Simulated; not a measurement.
# LiPt: a short molecular-dynamics run

Aim: set LiPt (a distorted structure, 4 atoms, not relaxed) in motion for 40 steps of 1.5 fs at constant energy, with velocities drawn for 2000 K, and see how temperature, energy and positions respond.

Program: an electronic-structure code. Level of theory: DFT PBE, plane waves, PAW, scalar-relativistic, no spin polarisation. These are calculated values, not measurements.

## 1. Starting point

The cell holds 4 atoms (Li2Pt2): a = 4.671 Å, b = 2.819 Å, c = 4.290 Å, α = 90.62°, β = 90.47°, γ = 87.30°.

Structure file:

```xyz
4
Lattice="3.9877 2.4320 -0.0191 -1.3530 2.4733 -0.0150 -0.0032 -0.0287 4.2899" Properties=species:S:1:pos:R:3 pbc="T T T"
Li    0.3191    1.6952    2.3945
Li    1.5365    3.8320    2.2018
Pt    0.2595    0.1915    0.2224
Pt    1.5244    2.3231    3.9725
```

## 2. Dynamics

input.yaml reads:

```yaml
crystal:
  lattice:
    - [3.98767, 2.431996, -0.019102]
    - [-1.353042, 2.473251, -0.014996]
    - [-0.00318, -0.02866, 4.289888]
  atoms:
    - { symbol: Li, position: [0.236382, 0.45948, 0.560836] }
    - { symbol: Li, position: [0.684953, 0.881888, 0.51939] }
    - { symbol: Pt, position: [0.068667, 0.010494, 0.052185] }
    - { symbol: Pt, position: [0.528907, 0.429965, 0.929863] }
kpoints:
  mp_grid: { grid: [3, 5, 4] }
magnetization:
  spin_polarized: false
scf:
  occupations: { method: gaussian, width: 0.1 }
hamiltonian:
  pseudopotentials: { kind: paw }
  xc: pbe
basis:
  ecutwfc: 420
md:
  timestep: 1.5
  n_steps: 40
  ensemble: nve
  temperature: 2000.0
  initial_velocities: maxwell_boltzmann
  seed: 760618
```

On the command line:

```console
dft run input.yaml --threads 2 --pin off --max-ram 2560MiB --backend cpu --events-out ev --progress --plain --runs-dir out
```

Output:

```text
Warning: md: disabling space-group detection — thermal motion breaks the input geometry's symmetry, so no spatial operation reduces the k-mesh or symmetrises the density; time reversal is kept, so that k and −k are solved as one point where they differ and the mesh holds both, and exact exchange and, on two spinor components, a DFT+U term hold to it where the run has them: on two components no moment then forms, and a state that bears one, which a typed moment (crystal.atoms[].spin; refused beside efield: under a hybrid functional) reaches, can lie lower, under hf by electronvolts; crystal.symmetry.detect: false (a key that needs symmetry detection or time reversal refuses this as the deck is read) with time_reversal: false beside it drops time reversal too
Warning: RAYON_NUM_THREADS=2 ignored (pool sized by the plan → 2); use --threads N
Engine: dft, aarch64-unknown-linux-gnu
Pseudopotentials: kind: paw
Pseudopotential: Li, paw, valence charge 3, recommended cutoff 420 eV (normal), Li.paw
Pseudopotential: Pt, paw, valence charge 18, recommended cutoff 420 eV (normal), Pt.paw
Functional definition: PBE
  parameter kappa = 0.804
  parameter beta = 0.06672455060314922
  exchange = pbe_x(kappa = kappa, mu = beta*pi^2/3)
  correlation = pbe_c(beta = beta)
Crystal: 4 atoms, lattice volume = 56.423 Å³
Basis set: ecut = 420 eV, 1099 PW (Γ), exchange–correlation on 64×40×60 points (8 copies of the dense FFT grid, shifted against one another)
Bands: 26, of which v1, the nominal top of the filled ones, is band 21 counted from 1 (20 counted from 0)
Symmetry: 1 space group operations
k-points: 31 of 60 (time reversal used)
Non-local potential: Li, projectors of the file, l = 0: 3, l = 1: 2, l = 2: 1
Non-local potential: Pt, projectors of the file, l = 0: 3, l = 1: 2, l = 2: 2, l = 3: 1
PAW form: soft (Blöchl's): semilocal exchange-correlation on the pseudo side does not see the compensation charge
PAW one-centre angular grid: Li, 110 points (default); XC on 64 Gauss nodes
PAW one-centre angular grid: Pt, 590 points (default); XC on 64 Gauss nodes
Initial density: superposition of atomic densities (neutral atoms: chi_scale 0, normalization atom), corrected by the library's trained network
Initial wavefunctions: pseudopotential atomic-orbital guess
Functional: x = pbe(κ = 0.804, μ = 0.2195149727645171), c = pbe(β = 0.06672455060314922)
SCF iter   1: F=—  HF=-25456.562029 eV  |F-HF|=—  |Δ(HF+E_count)|=         —  Δρ=4.82e-3  dr2=6.79e-3  ethr=1.77e-3  ⟨swp⟩=5.2  Hψ=2932  notcnv=0
preconditioner: auto → Kerker (q_TF=auto, 2.597 Å⁻¹)  [metal: Δε(μ)=0.116 eV  Ē_g=7.583 eV  σ=0.100 eV  W_gap=0.46  n_scr=12 (ndim 8)  ℏωp=23.2 eV  f_vac=0.000  D(μ)=1.68/eV (n_scr^D=10)]
SCF iter   2: F=—  HF=-25456.564379 eV  |F-HF|=—  |Δ(HF+E_count)|=   2.35e-3  Δρ=2.65e-3  dr2=2.20e-3  ethr=1.62e-5  ⟨swp⟩=2.0  Hψ=1368  notcnv=0
SCF iter   3: F=—  HF=-25456.564472 eV  |F-HF|=—  |Δ(HF+E_count)|=   9.35e-5  Δρ=3.90e-4  dr2=1.52e-4  ethr=5.24e-6  ⟨swp⟩=2.4  Hψ=1139  notcnv=0
SCF iter   4: F=—  HF=-25456.564460 eV  |F-HF|=—  |Δ(HF+E_count)|=   1.23e-5  Δρ=1.41e-4  dr2=2.49e-5  ethr=3.61e-7  ⟨swp⟩=2.4  Hψ=1108  notcnv=0
SCF iter   5: F=—  HF=-25456.564453 eV  |F-HF|=—  |Δ(HF+E_count)|=   6.92e-6  Δρ=4.81e-5  dr2=2.46e-6  ethr=5.93e-8  ⟨swp⟩=2.3  Hψ=1102  notcnv=0
SCF iter   6: F=—  HF=-25456.564455 eV  |F-HF|=—  |Δ(HF+E_count)|=   1.27e-6  Δρ=1.47e-5  dr2=1.70e-7  ethr=5.85e-9  ⟨swp⟩=2.2  Hψ=1065  notcnv=0
SCF iter   7: F=—  HF=-25456.564455 eV  |F-HF|=—  |Δ(HF+E_count)|=   1.16e-8  Δρ=3.98e-6  dr2=1.22e-8  ethr=4.04e-10  ⟨swp⟩=2.2  Hψ=1069  notcnv=0
SCF iter   8: F=-25456.564455 eV  HF=-25456.564455 eV  |F-HF|=1.13e-10  |Δ(HF+E_count)|=   1.97e-9  Δρ=1.20e-6  dr2=1.16e-9  ethr=9.52e-12  ⟨swp⟩=4.0  Hψ=2575  notcnv=0
SCF 1 converged in 8 iterations: F = -25456.564455 eV  dr2 = 1.16e-9
md step     0: t =     0.00 fs  T =  2000.0 K  F+E_penalty+E_count = -25456.56445456 eV  E_kin = 0.775560 eV  conserved = -25455.78889457 eV  (8 SCF iters)
[... 13 lines left out ...]
md step     1: t =     1.50 fs  T =  2227.2 K  F+E_penalty+E_count = -25456.65314339 eV  E_kin = 0.863663 eV  conserved = -25455.78948048 eV  (8 SCF iters)
[... 11 lines left out ...]
md step     2: t =     3.00 fs  T =  2481.7 K  F+E_penalty+E_count = -25456.75235571 eV  E_kin = 0.962338 eV  conserved = -25455.79001759 eV  (8 SCF iters)
[... 1 line left out ...]
md step     3: t =     4.50 fs  T =  2739.9 K  F+E_penalty+E_count = -25456.85291726 eV  E_kin = 1.062481 eV  conserved = -25455.79043635 eV  (8 SCF iters)
md step     4: t =     6.00 fs  T =  2982.4 K  F+E_penalty+E_count = -25456.94723679 eV  E_kin = 1.156515 eV  conserved = -25455.79072142 eV  (8 SCF iters)
md step     5: t =     7.50 fs  T =  3194.6 K  F+E_penalty+E_count = -25457.02968064 eV  E_kin = 1.238783 eV  conserved = -25455.79089802 eV  (5 SCF iters)
md step     6: t =     9.00 fs  T =  3366.2 K  F+E_penalty+E_count = -25457.09635531 eV  E_kin = 1.305352 eV  conserved = -25455.79100334 eV  (5 SCF iters)
md step     7: t =    10.50 fs  T =  3490.7 K  F+E_penalty+E_count = -25457.14468652 eV  E_kin = 1.353629 eV  conserved = -25455.79105790 eV  (4 SCF iters)
md step     8: t =    12.00 fs  T =  3564.1 K  F+E_penalty+E_count = -25457.17315938 eV  E_kin = 1.382098 eV  conserved = -25455.79106112 eV  (4 SCF iters)
md step     9: t =    13.50 fs  T =  3585.2 K  F+E_penalty+E_count = -25457.18128566 eV  E_kin = 1.390279 eV  conserved = -25455.79100642 eV  (4 SCF iters)
md step    10: t =    15.00 fs  T =  3555.6 K  F+E_penalty+E_count = -25457.16966892 eV  E_kin = 1.378778 eV  conserved = -25455.79089136 eV  (8 SCF iters)
md step    11: t =    16.50 fs  T =  3479.6 K  F+E_penalty+E_count = -25457.14003796 eV  E_kin = 1.349322 eV  conserved = -25455.79071641 eV  (4 SCF iters)
md step    12: t =    18.00 fs  T =  3364.6 K  F+E_penalty+E_count = -25457.09520087 eV  E_kin = 1.304713 eV  conserved = -25455.79048783 eV  (3 SCF iters)
md step    13: t =    19.50 fs  T =  3220.1 K  F+E_penalty+E_count = -25457.03891428 eV  E_kin = 1.248697 eV  conserved = -25455.79021695 eV  (4 SCF iters)
md step    14: t =    21.00 fs  T =  3057.8 K  F+E_penalty+E_count = -25456.97566329 eV  E_kin = 1.185741 eV  conserved = -25455.78992235 eV  (4 SCF iters)
md step    15: t =    22.50 fs  T =  2890.2 K  F+E_penalty+E_count = -25456.91037035 eV  E_kin = 1.120746 eV  conserved = -25455.78962451 eV  (4 SCF iters)
md step    16: t =    24.00 fs  T =  2730.2 K  F+E_penalty+E_count = -25456.84807440 eV  E_kin = 1.058736 eV  conserved = -25455.78933840 eV  (4 SCF iters)
md step    17: t =    25.50 fs  T =  2590.5 K  F+E_penalty+E_count = -25456.79363850 eV  E_kin = 1.004562 eV  conserved = -25455.78907694 eV  (4 SCF iters)
md step    18: t =    27.00 fs  T =  2482.5 K  F+E_penalty+E_count = -25456.75151709 eV  E_kin = 0.962667 eV  conserved = -25455.78884989 eV  (4 SCF iters)
md step    19: t =    28.50 fs  T =  2416.1 K  F+E_penalty+E_count = -25456.72556767 eV  E_kin = 0.936900 eV  conserved = -25455.78866747 eV  (3 SCF iters)
md step    20: t =    30.00 fs  T =  2399.0 K  F+E_penalty+E_count = -25456.71884593 eV  E_kin = 0.930298 eV  conserved = -25455.78854754 eV  (7 SCF iters)
md step    21: t =    31.50 fs  T =  2436.4 K  F+E_penalty+E_count = -25456.73331324 eV  E_kin = 0.944797 eV  conserved = -25455.78851584 eV  (4 SCF iters)
md step    22: t =    33.00 fs  T =  2529.4 K  F+E_penalty+E_count = -25456.76944062 eV  E_kin = 0.980840 eV  conserved = -25455.78860028 eV  (4 SCF iters)
md step    23: t =    34.50 fs  T =  2674.2 K  F+E_penalty+E_count = -25456.82581086 eV  E_kin = 1.036993 eV  conserved = -25455.78881772 eV  (3 SCF iters)
md step    24: t =    36.00 fs  T =  2861.8 K  F+E_penalty+E_count = -25456.89890246 eV  E_kin = 1.109742 eV  conserved = -25455.78916013 eV  (4 SCF iters)
md step    25: t =    37.50 fs  T =  3078.2 K  F+E_penalty+E_count = -25456.98324166 eV  E_kin = 1.193652 eV  conserved = -25455.78959004 eV  (4 SCF iters)
md step    26: t =    39.00 fs  T =  3305.8 K  F+E_penalty+E_count = -25457.07198397 eV  E_kin = 1.281936 eV  conserved = -25455.79004831 eV  (4 SCF iters)
md step    27: t =    40.50 fs  T =  3526.1 K  F+E_penalty+E_count = -25457.15780503 eV  E_kin = 1.367334 eV  conserved = -25455.79047089 eV  (4 SCF iters)
md step    28: t =    42.00 fs  T =  3721.3 K  F+E_penalty+E_count = -25457.23385602 eV  E_kin = 1.443048 eV  conserved = -25455.79080821 eV  (4 SCF iters)
md step    29: t =    43.50 fs  T =  3877.2 K  F+E_penalty+E_count = -25457.29453290 eV  E_kin = 1.503498 eV  conserved = -25455.79103484 eV  (4 SCF iters)
md step    30: t =    45.00 fs  T =  3983.6 K  F+E_penalty+E_count = -25457.33591697 eV  E_kin = 1.544771 eV  conserved = -25455.79114635 eV  (8 SCF iters)
md step    31: t =    46.50 fs  T =  4035.1 K  F+E_penalty+E_count = -25457.35587615 eV  E_kin = 1.564721 eV  conserved = -25455.79115492 eV  (4 SCF iters)
md step    32: t =    48.00 fs  T =  4030.2 K  F+E_penalty+E_count = -25457.35391818 eV  E_kin = 1.562836 eV  conserved = -25455.79108214 eV  (4 SCF iters)
md step    33: t =    49.50 fs  T =  3971.2 K  F+E_penalty+E_count = -25457.33091541 eV  E_kin = 1.539966 eV  conserved = -25455.79094925 eV  (5 SCF iters)
md step    34: t =    51.00 fs  T =  3863.1 K  F+E_penalty+E_count = -25457.28880066 eV  E_kin = 1.498027 eV  conserved = -25455.79077406 eV  (5 SCF iters)
md step    35: t =    52.50 fs  T =  3712.7 K  F+E_penalty+E_count = -25457.23029526 eV  E_kin = 1.439725 eV  conserved = -25455.79056978 eV  (4 SCF iters)
md step    36: t =    54.00 fs  T =  3528.7 K  F+E_penalty+E_count = -25457.15869615 eV  E_kin = 1.368351 eV  conserved = -25455.79034522 eV  (5 SCF iters)
md step    37: t =    55.50 fs  T =  3320.5 K  F+E_penalty+E_count = -25457.07772308 eV  E_kin = 1.287618 eV  conserved = -25455.79010461 eV  (5 SCF iters)
md step    38: t =    57.00 fs  T =  3098.5 K  F+E_penalty+E_count = -25456.99140585 eV  E_kin = 1.201555 eV  conserved = -25455.78985099 eV  (5 SCF iters)
md step    39: t =    58.50 fs  T =  2873.8 K  F+E_penalty+E_count = -25456.90398720 eV  E_kin = 1.114398 eV  conserved = -25455.78958947 eV  (5 SCF iters)
[... 11 lines left out ...]
md step    40: t =    60.00 fs  T =  2657.4 K  F+E_penalty+E_count = -25456.81981269 eV  E_kin = 1.030486 eV  conserved = -25455.78932650 eV  (8 SCF iters)
SCF converged after 8 iterations
Free energy (F): -25456.819813 eV
Harris-Foulkes:  -25456.819813 eV  (|F-HF|=5.71e-10)
Internal energy: -25456.804835 eV  (E = F + TS)
E sigma→0 (E₀):  -25456.812324 eV
Entropy (-TS):   -0.014978 eV (-3.744 meV/atom)
Fermi energy:    13.383934 eV
--- Per-component energies (eV) ---
  E_band       = -712.639539
  E_kinetic    = 1325.496418
  E_local      = -5005.363563  (includes V_loc(G=0)·N_el)
  E_nonlocal   = 333.294063
  E_hartree    = 1937.410309
  E_xc         = -547.292996
  E_vxc        = -636.209276  (∫ρ·V_xc dr)
  E_paw        = -18951.018766  (= ΣΔE_a)
  E_vpaw       = -604.677947  (= ΣTr[D̂ρ^β])
  E_aug_tail   = 0.000448  (compensation charges beyond the density's cutoff)
  E_ewald      = -4549.330749
  E_smearing   = -0.014978  (= −TS)
  E_closure    = -0.000000  (closes the sum)
  Σ components = -25456.819813   (vs F -25456.819813, Δ=0.00e0)
--- Forces (eV/Å), atoms counted from 1 ---
  atom   1  Li    -0.69937488     0.22120340    -1.83931914
  atom   2  Li     0.73613954    -0.39871031    -0.98677834
  atom   3  Pt     2.33596827     1.01206734     1.56976377
  atom   4  Pt    -2.37273874    -0.83456327     1.25632220
  max |Σ_I F_I| component: 1.15e-5 eV/Å
--- MD trajectory: 40 steps, t = 0.0 → 60.0 fs ---
  final state: T = 2657.4 K   F+E_penalty+E_count = -25456.81981269 eV   E_kin = 1.030486 eV
  conserved energy: peak-to-peak 2.639e-3 eV (6.598e-4 eV/atom) over 60.0 fs
```

Wall time 94 s (2 threads of Arm Neoverse N1, shared host); peak memory 0.38 GiB.

## 3. The trajectory

One step in 3; energies are changes from step 0; msd is the mean square displacement from the start, the centre of mass held:

```
time (fs)  T (K)  potential energy change (meV/atom)  total energy change (meV/atom)  msd Li (Å²)  msd Pt (Å²)
      0.0   2000                                 0.0                            0.00        0.000        0.000
      4.5   2740                               -72.1                           -0.39        0.014        0.000
      9.0   3366                              -133.0                           -0.53        0.065        0.002
     13.5   3585                              -154.2                           -0.53        0.161        0.004
     18.0   3365                              -132.7                           -0.40        0.293        0.008
     22.5   2890                               -86.5                           -0.18        0.436        0.013
     27.0   2483                               -46.8                            0.01        0.559        0.020
     31.5   2436                               -42.2                            0.09        0.637        0.027
     36.0   2862                               -83.6                           -0.07        0.666        0.036
     40.5   3526                              -148.3                           -0.39        0.672        0.045
     45.0   3984                              -192.9                           -0.56        0.694        0.054
     49.5   3971                              -191.6                           -0.51        0.762        0.064
     54.0   3529                              -148.6                           -0.36        0.886        0.074
     58.5   2874                               -84.9                           -0.17        1.056        0.084
     60.0   2657                               -63.8                           -0.11        1.120        0.087
```

time (fs), T (K) and a bar:
```
      0.0       2000 
      3.0       2482 #######
      4.5       2740 ###########
      7.5       3195 ##################
     10.5       3491 ######################
     13.5       3585 #######################
     15.0       3556 #######################
     18.0       3365 ####################
     21.0       3058 ################
     24.0       2730 ###########
     25.5       2591 #########
     28.5       2416 ######
     31.5       2436 ######
     34.5       2674 ##########
     36.0       2862 #############
     39.0       3306 ###################
     42.0       3721 #########################
     45.0       3984 #############################
     46.5       4035 ##############################
     49.5       3971 #############################
     52.5       3713 #########################
     55.5       3320 ###################
     57.0       3099 ################
     60.0       2657 ##########
```

## 4. Positions and forces

Positions (Å) and forces (eV/Å):

```xyz
4
Lattice="3.988 2.432 -0.019 -1.353 2.473 -0.015 -0.003 -0.029 4.290" Properties=species:S:1:pos:R:3:forces:R:3 pbc="T T T" time_fs=7.5 T=3195 dE=-0.4652
Li    0.124    1.672    2.276   -0.568   -0.457   -0.449
Li    1.531    3.663    2.127    0.260    0.861   -1.172
Pt    0.248    0.165    0.219   -0.576   -1.041   -1.088
Pt    1.543    2.356    3.982    0.884    0.637    2.708
4
Lattice="3.988 2.432 -0.019 -1.353 2.473 -0.015 -0.003 -0.029 4.290" Properties=species:S:1:pos:R:3:forces:R:3 pbc="T T T" time_fs=15.0 T=3556 dE=-0.6052
Li   -0.117    1.612    2.121    0.445   -0.132    0.850
Li    1.545    3.558    1.965   -0.372    0.588   -0.454
Pt    0.234    0.135    0.213   -0.216   -0.553   -1.819
Pt    1.565    2.392    4.000    0.143    0.097    1.424
4
Lattice="3.988 2.432 -0.019 -1.353 2.473 -0.015 -0.003 -0.029 4.290" Properties=species:S:1:pos:R:3:forces:R:3 pbc="T T T" time_fs=22.5 T=2890 dE=-0.3459
Li   -0.326    1.540    2.028    1.054   -0.077    1.640
Li    1.529    3.500    1.770   -0.960    0.414    0.689
Pt    0.220    0.104    0.202    0.253    0.023   -2.444
Pt    1.587    2.428    4.021   -0.347   -0.360    0.115
4
Lattice="3.988 2.432 -0.019 -1.353 2.473 -0.015 -0.003 -0.029 4.290" Properties=species:S:1:pos:R:3:forces:R:3 pbc="T T T" time_fs=30.0 T=2399 dE=-0.1544
Li   -0.456    1.461    2.058    1.073   -0.092    1.501
Li    1.441    3.477    1.629   -1.231    0.656    1.831
Pt    0.207    0.073    0.185    0.864    0.435   -2.155
Pt    1.608    2.462    4.043   -0.706   -0.999   -1.176
4
Lattice="3.988 2.432 -0.019 -1.353 2.473 -0.015 -0.003 -0.029 4.290" Properties=species:S:1:pos:R:3:forces:R:3 pbc="T T T" time_fs=37.5 T=3078 dE=-0.4188
Li   -0.505    1.375    2.201    0.714   -0.076    0.586
Li    1.259    3.504    1.624   -1.063    0.708    1.864
Pt    0.196    0.044    0.161    1.351    0.583   -1.094
Pt    1.627    2.494    4.061   -1.002   -1.215   -1.356
4
Lattice="3.988 2.432 -0.019 -1.353 2.473 -0.015 -0.003 -0.029 4.290" Properties=species:S:1:pos:R:3:forces:R:3 pbc="T T T" time_fs=45.0 T=3984 dE=-0.7715
Li   -0.498    1.284    2.388    0.334   -0.048   -0.484
Li    0.997    3.583    1.757   -0.481    0.306    0.806
Pt    0.189    0.015    0.135    1.666    0.729    0.057
Pt    1.644    2.523    4.076   -1.519   -0.987   -0.380
4
Lattice="3.988 2.432 -0.019 -1.353 2.473 -0.015 -0.003 -0.029 4.290" Properties=species:S:1:pos:R:3:forces:R:3 pbc="T T T" time_fs=52.5 T=3713 dE=-0.6658
Li   -0.465    1.189    2.538   -0.074    0.083   -1.434
Li    0.697    3.687    1.955    0.142   -0.066   -0.162
Pt    0.186   -0.011    0.108    1.998    0.897    1.062
Pt    1.656    2.549    4.090   -2.066   -0.914    0.533
4
Lattice="3.988 2.432 -0.019 -1.353 2.473 -0.015 -0.003 -0.029 4.290" Properties=species:S:1:pos:R:3:forces:R:3 pbc="T T T" time_fs=60.0 T=2657 dE=-0.2554
Li   -0.439    1.102    2.580   -0.699    0.221   -1.839
Li    0.409    3.785    2.140    0.736   -0.399   -0.987
Pt    0.189   -0.035    0.085    2.336    1.012    1.570
Pt    1.662    2.572    4.106   -2.373   -0.835    1.256
```

## 5. Summary of results

| quantity | value |
| --- | --- |
| length | 40 steps of 1.5 fs |
| temperature, first and last step | 2000 and 2657 K |
| temperature, second half | mean 3309 K, from 2399 to 4035 K |
| potential energy, second half | -127 meV/atom from the start |
| largest change of the total energy | 0.56 meV/atom |
| mean square displacement, second half | Li 0.768, Pt 0.055 Å² |

The temperature starts at 2000 K and averages 3309 K in the second half, where it ranges from 2399 to 4035 K; the start was no minimum (force components up to 3.9 eV/Å), and the potential energy that it sheds (127 meV/atom) turns into motion. The total energy strays from its start by at most 0.56 meV/atom, 0.2 % of the mean kinetic energy, so a step of 1.5 fs is short enough over this time. The atom that moves most swings out by 1.13 Å (the median distance to the nearest neighbour, bonds to H left out, is 2.20 Å), and none ends a neighbour distance from its start. Averages from a run of 60 fs with 4 atoms are rough. The k-mesh is coarse.
